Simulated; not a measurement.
# Rb-87 nuclear quadrupole resonance in Rb2MoS4

Cell: a refined structure from the COD whose atoms were relaxed with PBE, the cell held.

```cif
data_Rb2MoS4
_symmetry_space_group_name_H-M 'Pnma'
_symmetry_Int_Tables_number 62
_cell_length_a 9.6596
_cell_length_b 7.0354
_cell_length_c 12.4360
_cell_angle_alpha 90.000
_cell_angle_beta 90.000
_cell_angle_gamma 90.000
loop_
_atom_site_label
_atom_site_type_symbol
_atom_site_symmetry_multiplicity
_atom_site_Wyckoff_symbol
_atom_site_fract_x
_atom_site_fract_y
_atom_site_fract_z
Rb1 Rb 4 c 0.4621 0.7500 0.6661
Rb5 Rb 4 c 0.1567 0.7500 0.3939
Mo Mo 4 c 0.7467 0.7500 0.4249
S13 S 4 c 0.5220 0.7500 0.3937
S17 S 4 c 0.7906 0.7500 0.5981
S21 S 8 d 0.8411 0.4981 0.3522
```

One atom of each set is listed.

The numbers come from a DFT calculation (r2SCAN, plane waves and PAW, scalar-relativistic, 500 eV cutoff, Γ-centred 3×4×3 k-points, Fermi–Dirac smearing 0.02 eV).

Rb-87: I = 3/2, Q = 133.5 mb (year-2017 value). Static lattice, zero field.

Question: Predict the zero-field Rb-87 lines of each site.

Answer: For I = 3/2 there is one line, ν = (|C_Q|/2)(1 + η²/3)^½.

| site | atoms | V_zz (10²¹ V/m²) | C_Q (MHz) | η | line frequencies (MHz) |
| --- | --- | --- | --- | --- | --- |
| Rb1 | 4 | -2.53 | -8.18 | 0.24 | 4.13 |
| Rb5 | 4 | -0.76 | -2.46 | 0.92 | 1.40 |

Question: And for Rb-85 (I = 5/2, Q = 276.0 mb) on Rb1?

Answer: C_Q scales with Q to -16.9 MHz, with lines at 2.68, 5.02 MHz.

At Rb1 V_zz points along its shortest bond, to S (within 5°).

Without spin–orbit coupling (the program notes it for Rb) the gradients can shift by some per cent, and by up to a factor of two, as the program warns.

Cost: the run behind this (28 atoms in its input) took 5.7 min on one thread of Arm Neoverse V1, with a peak memory of 2.4 GiB. The command was `dft run input.yaml --threads 1 --pin off --max-ram 3072MiB --backend cpu --events-out ev --progress --plain --runs-dir out`. The host was shared with other jobs. The program was a development build.
